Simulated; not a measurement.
An input:

```yaml
crystal:
  lattice:
    - [0.0, 4.8977333076, 4.8977333076]
    - [4.8977333076, 0.0, 4.8977333076]
    - [4.8977333076, 4.8977333076, 0.0]
  atoms:
    - { symbol: Sr, position: [0.125, 0.125, 0.125] }
    - { symbol: Sr, position: [0.875, 0.875, 0.875] }
hamiltonian:
  xc: revpbe
  pseudopotentials:
    kind: paw
    paw:
      Sr: "pseudopotentials/Sr.paw"
basis:
  ecutwfc: 420
  fft_grid_basis: typed
kpoints:
  mp_grid: { grid: [9, 9, 9], shift: [0, 0, 0] }
magnetization:
  spin_polarized: false
scf:
  occupations: { method: fermi_dirac, width: 0.1 }
```

Output

```
Engine: dft, aarch64-unknown-linux-gnu
Pseudopotentials: kind: paw
Pseudopotential: Sr, paw, valence charge 10, recommended cutoff 420 eV (normal) 
Functional definition: revPBE
  parameter kappa = 1.245
  parameter beta = 0.06672455060314922
  exchange = pbe_x(kappa = kappa, mu = beta*pi^2/3)
  correlation = pbe_c(beta = beta)
Crystal: 2 atoms, lattice volume = 234.972 Å³
Basis set: ecut = 420 eV, 4621 PW (Γ)
Bands: 14, of which v1, the nominal top of the filled ones, is band 10 counted from 1 (9 counted from 0)
Symmetry: 48 space group operations
Space group: Fd-3m (ITA 227), of the structure as read, at distance tolerance 6.2e-5 Å
k-points: 35 of 729
Non-local potential: Sr, projectors of the file, l = 0: 3, l = 1: 2, l = 2: 2
PAW form: soft (Blöchl's): semilocal exchange-correlation on the pseudo side does not see the compensation charge
PAW frozen core: Sr, regenerated for the run's functional, and the local potential with it (the file was generated under x = pbe(κ = 0.804, μ = 0.2195149727645171), c = pbe(β = 0.06672455060314922))
PAW one-centre angular grid: Sr, 110 points (default); XC on 64 Gauss nodes
Initial density: superposition of atomic densities (neutral atoms: chi_scale 0, normalization atom), corrected by the library's trained network
Initial wavefunctions: pseudopotential atomic-orbital guess
Functional: x = revpbe(κ = 1.245, μ = 0.2195149727645171), c = pbe(β = 0.06672455060314922)
SCF iter   1: F=—  HF=-7096.363432 eV  |F-HF|=—  |Δ(HF+E_count)|=         —  Δρ=1.20e-3  dr2=1.20e-2  ethr=1.77e-3  ⟨swp⟩=11.5  Hψ=8713  notcnv=0
automatic band count: the SCF goes on with 18 bands, as 14 were too few: the levels above may hold too much charge
SCF iter   2: F=—  HF=-7096.370374 eV  |F-HF|=—  |Δ(HF+E_count)|=   6.94e-3  Δρ=5.27e-4  dr2=3.73e-3  ethr=5.99e-5  ⟨swp⟩=2.1  Hψ=1089  notcnv=0
SCF iter   3: F=—  HF=-7096.372025 eV  |F-HF|=—  |Δ(HF+E_count)|=   1.65e-3  Δρ=1.61e-4  dr2=2.35e-4  ethr=1.87e-5  ⟨swp⟩=2.0  Hψ=717  notcnv=0
SCF iter   4: F=—  HF=-7096.372352 eV  |F-HF|=—  |Δ(HF+E_count)|=   3.27e-4  Δρ=6.20e-5  dr2=1.32e-5  ethr=1.18e-6  ⟨swp⟩=3.1  Hψ=1246  notcnv=0
SCF iter   5: F=—  HF=-7096.372346 eV  |F-HF|=—  |Δ(HF+E_count)|=   6.13e-6  Δρ=1.86e-5  dr2=1.05e-6  ethr=6.60e-8  ⟨swp⟩=2.4  Hψ=1149  notcnv=0
SCF iter   6: F=-7096.372351 eV  HF=-7096.372350 eV  |F-HF|=6.40e-8  |Δ(HF+E_count)|=   4.64e-6  Δρ=3.32e-6  dr2=1.88e-8  ethr=5.00e-10  ⟨swp⟩=1.0  Hψ=2058  notcnv=0
SCF 1 converged in 6 iterations: F = -7096.372351 eV  dr2 = 1.88e-8
SCF converged after 6 iterations
Free energy (F): -7096.372351 eV
Harris-Foulkes:  -7096.372350 eV  (|F-HF|=6.40e-8)
Internal energy: -7096.267138 eV  (E = F + TS)
E sigma→0 (E₀):  -7096.319744 eV
Entropy (-TS):   -0.105213 eV (-52.607 meV/atom)
Fermi energy:    1.295149 eV
--- Per-component energies (eV) ---
  E_band       = -365.449906
  E_kinetic    = 477.329939
  E_local      = -2044.455112  (includes V_loc(G=0)·N_el)
  E_nonlocal   = 405.831612
  E_hartree    = 595.170610
  E_xc         = -339.851978
  E_vxc        = -313.884044  (∫ρ·V_xc dr)
  E_paw        = -5398.319899  (= ΣΔE_a)
  E_vpaw       = -80.613829  (= ΣTr[D̂ρ^β])
  E_aug_tail   = -0.000002  (compensation charges beyond the density's cutoff)
  E_ewald      = -791.876336
  E_core_change = -0.095972  (= ΣΔE_core)
  E_smearing   = -0.105213  (= −TS)
  E_closure    = -0.000000  (closes the sum)
  Σ components = -7096.372351   (vs F -7096.372351, Δ=0.00e0)
```

Cost: the run behind this (2 atoms in its input) needed 3.3 s of wall time on 2 threads of Arm Neoverse V1. The host was shared with other jobs. The program was a development build.
